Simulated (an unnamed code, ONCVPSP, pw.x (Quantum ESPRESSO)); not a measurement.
W (Z = 74): does the ONCV potential hold in the solid?

- Element: tungsten (W)
- Generator: ONCVPSP 4.0.1.1 (patched build)
- Type: optimised norm-conserving Vanderbilt (ONCV)
- Functional: PBEsol
- Relativity: scalar-relativistic
- Frozen core: [Kr] 4d10 4f14
- Valence charge: 14
- Reference configuration: 5s2 5p6 5d4 6s2
- Partial waves: 5s+6s: rc 1.85 bohr, ncon 3, nbas 7, qcut 5.7 1/bohr, 2 projectors; 5p: rc 1.80 bohr, ncon 4, nbas 9, qcut 8.9 1/bohr, 2 projectors, debl 2.5 Ha; 5d: rc 2.85 bohr, ncon 4, nbas 9, qcut 5.3 1/bohr, 3 projectors, debl 0.4 Ha
- Local potential: polynomial inside 1.70 bohr (lpopt 5, dvloc0 2 Ha)
- Core correction: Teter function, fcfact 4.75, rcfact 1.8

Crystal test: fcc W in pw.x 7.5, no spin, 14³ k-points, Fermi–Dirac smearing 0.01 Ry, cutoffs 65/260 Ry. The lattice is a test structure that the element need not adopt, and mesh and smearing are coarse.

pw.x input:

```
&control
  calculation='scf', prefix='x', pseudo_dir='./', outdir='./tmp', tstress=.true., disk_io='low'
/
&system
  ibrav=0, nat=1, ntyp=1, ecutwfc=65, ecutrho=260, nbnd=15,
  occupations='smearing', smearing='fd', degauss=0.01
/
&electrons
  conv_thr=1e-09, mixing_beta=0.4, electron_maxstep=70
/
ATOMIC_SPECIES
W 1.0 W.UPF
CELL_PARAMETERS angstrom
  0.00000000 1.99979164 1.99979164
  1.99979164 0.00000000 1.99979164
  1.99979164 1.99979164 0.00000000
ATOMIC_POSITIONS crystal
W 0.0000 0.0000 0.0000
K_POINTS automatic
14 14 14 0 0 0
```

```bash
pw.x < W.scf.in > W.scf.out
```

Question: How does the run end?

Answer: It converges; the pressure is -3.90 GPa against 0.14 GPa from all-electron LAPW. The largest radius (2.85 bohr) exceeds half the bond length (2.67 bohr), so the spheres overlap, which is one possible source of error among others. The log shows:

```
     lattice parameter (alat)  =       5.3444  a.u.
     unit-cell volume          =     107.9396 (a.u.)^3
     number of electrons       =        14.00
     number of Kohn-Sham states=           15
     kinetic-energy cutoff     =      65.0000  Ry
     charge density cutoff     =     260.0000  Ry
     scf convergence threshold =      1.0E-09
     Exchange-correlation= PBESOL
     number of k points=   104  Fermi-Dirac smearing, width (Ry)=  0.0100
     iteration #  1     ecut=    65.00 Ry     beta= 0.40
     total energy              =    -165.49013146 Ry
     estimated scf accuracy    <       0.03619936 Ry
     iteration #  2     ecut=    65.00 Ry     beta= 0.40
     total energy              =    -165.48967049 Ry
     estimated scf accuracy    <       0.00574727 Ry
     iteration #  3     ecut=    65.00 Ry     beta= 0.40
     total energy              =    -165.49036608 Ry
     estimated scf accuracy    <       0.00022168 Ry
     iteration #  4     ecut=    65.00 Ry     beta= 0.40
     total energy              =    -165.49038466 Ry
     estimated scf accuracy    <       0.00000293 Ry
     iteration #  5     ecut=    65.00 Ry     beta= 0.40
     total energy              =    -165.49038576 Ry
     estimated scf accuracy    <       0.00000021 Ry
     iteration #  6     ecut=    65.00 Ry     beta= 0.40
     total energy              =    -165.49038578 Ry
     estimated scf accuracy    <       0.00000001 Ry
     iteration #  7     ecut=    65.00 Ry     beta= 0.40
     the Fermi energy is    21.6675 ev
!    total energy              =    -165.49038578 Ry
     estimated scf accuracy    <          6.3E-10 Ry
     smearing contrib. (-TS)   =      -0.00511344 Ry
     The total energy is F=E-TS. E is the sum of the following terms:
     one-electron contribution =     -13.27522270 Ry
     hartree contribution      =      16.21359749 Ry
     xc contribution           =     -49.52723880 Ry
     ewald contribution        =    -118.89640834 Ry
     convergence has been achieved in   7 iterations
          total   stress  (Ry/bohr**3)                   (kbar)     P=      -39.04
```

Time and hardware: one of the runs behind this, made with ONCVPSP, took 7.9 s of wall time on one thread of Arm Neoverse N1. Command: `oncvpsp.x < W.dat > W.out`. The host was shared, so the time is rough.
